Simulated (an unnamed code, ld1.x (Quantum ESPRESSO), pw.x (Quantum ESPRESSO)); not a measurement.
**Equation-of-state test of one ultrasoft potential (Co)**

ld1.x (Quantum ESPRESSO) 7.5 input, shortened:

```
&input
   title='Co', zed=27., rel=1, dft='PBESOL', iswitch=3,
   config='[Ar] 3d7 4s2 4p0 4f-2'
 /
 &inputp
   pseudotype=3, tm=.true., lloc=-1, rcloc=3.65,
   nlcc=.true., rcore=1.10,
   which_augfun='PSQ', rmatch_augfun_nc=.true.
 /
7
4S  1  0   2.00   0.00  2.00  2.70  0.0
4S  1  0   0.00  -0.10  2.00  2.70  0.0
4P  2  1   0.00   0.00  2.80  3.70  0.0
4P  2  1   0.00   2.95  2.80  3.70  0.0
3D  3  2   7.00   0.00  1.30  1.65  0.0
3D  3  2   0.00   3.20  1.30  1.65  0.0
4F  4  3  -2.00   0.20  2.95  3.80  0.0
 &test
   configts(1)='3d7 4s2 4p0'
 /
```

Atomic tests: cutoffs needed: 40 Ry and 70 Ry (the cutoffs (Ry, on a coarse ladder) from which the occupation-weighted sum of valence levels, in a spherical-Bessel basis at the reference potential, stays within 10 and 1 mRy of its value at 400 Ry); ghost test: no extra level below or beside the all-electron valence levels (s, p, d, f tested) (spherical-Bessel basis up to 400 Ry, 20 bohr box); largest excitation error: -238 meV (all-electron minus pseudo) for 3d6 4s2 4p1, out of 7 test configurations.

Crystal test: fcc Co in pw.x 7.5, no spin, 16³ k-points, Fermi–Dirac smearing 0.01 Ry, cutoffs 85/680 Ry. The reference is all-electron LAPW (unnamed code) with the same functional, mesh and smearing; V0 and B0 come from Birch–Murnaghan fits to the pressures at five volumes. Errors are pseudo minus all-electron; Δ is the rms difference of the E(V) curves that follow from these fits, minima aligned, over ±6 % about the mean V0. Mesh and smearing are coarse, so the numbers serve the comparison and aren't converged zero-temperature values; the lattice is a test structure that the element need not adopt. Spin polarisation and strong correlation are left out, which matters for this element.

All-electron: a0 = 3.412 Å (V0 = 9.93 Å³/atom), B0 = 282.2 GPa.

**Question.** How far does the potential miss the all-electron equation of state?

**Answer.** mean pressure error (GPa): +18.86. The pressure does not cross zero within the volumes sampled, so no fit is given. The largest radius (3.80 bohr) exceeds half the bond length (2.28 bohr), so the spheres overlap, which is one possible source of error among others. This is a poor potential for the solid.

| V (Å³/atom) | P all-electron (GPa) | P pseudo (GPa) |
| --- | --- | --- |
| 9.445 | 15.85 | 34.26 |
| 9.693 | 7.14 | 26.29 |
| 9.942 | -0.40 | 18.91 |
| 10.191 | -6.93 | 12.09 |
| 10.439 | -12.57 | 5.84 |

**Question.** At the middle volume, how do free energy and pressure move when the wave cutoff is lowered (ecutrho held at 680 Ry)?

**Answer.**

```
cutoff (Ry)  shift of F (meV/atom)  shift of P (GPa)
         38                  +91.9             -7.73
         51                  +45.4             -1.88
         68                   +2.2             +0.11
```

The run at the middle volume (145 k-points, 7 iterations) took about 16 s on one core of a shared host (Intel(R) Xeon(R) 6975P-C, 192 threads, 378 GiB, load 90).
